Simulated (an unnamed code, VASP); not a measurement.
SrTe: VASP beside the unnamed code

```
Sr Te
1.0
     0.00000    3.72483    3.72483
     3.72483    0.00000    3.72483
     3.72483    3.72483    0.00000
Sr Te
1 1
Direct
  0.00000 0.00000 0.00000
  0.25000 0.25000 0.25000
```

The cell was built by a generator and needn't be a form met in nature.

Alike in both runs: task single point; functional r2SCAN; k mesh 4 × 4 × 4; no spin polarisation.

```csv
,VASP,unnamed code
version,VASP 6.6.1,unnamed code
potentials or method,"VASP PAW PBE potentials, release 64 (Sr_sv, Te)","plane waves, PAW"
plane-wave cutoff (eV),520,500
occupations,"gaussian, width 0.01 eV",fixed
valence electrons in the cell,16,26
```

|  | VASP | unnamed code | unnamed code less VASP |
| --- | --- | --- | --- |
| gap on the k mesh at the Fermi level (eV) | 3.23 | 3.23 | -0.004 |
| pressure (GPa) | 0.0 | 0.0 | -0.06 |

The two sets of potentials don't hold the same shells in valence.

Caveats: the PAW data sets were made with another functional, which shifts forces and pressure a little (VASP); spin-orbit coupling is left out, which moves the levels of the heavy elements. r2SCAN opens gaps a little over a GGA but as a rule still falls short of measured ones. A k mesh can miss the band edges.

Run times:

|  | VASP | unnamed code |
| --- | --- | --- |
| wall time | not given | 3.5 s |
| run on | 1 core | 4 threads |
| processor | Intel Xeon Platinum 8488C (Sapphire Rapids) | not recorded |
| launch command | `mpirun -np 1 vasp_std > vasp.out` | `dft run input.yaml --threads 4 --pin off --max-ram 3686MiB --backend cpu --events-out ev --progress --plain --runs-dir out` |

Each time is that of a single run on a shared host, so it is rough. A run may also have computed things that aren't shown. The unnamed code was a development build. These times show the scale of the cost.
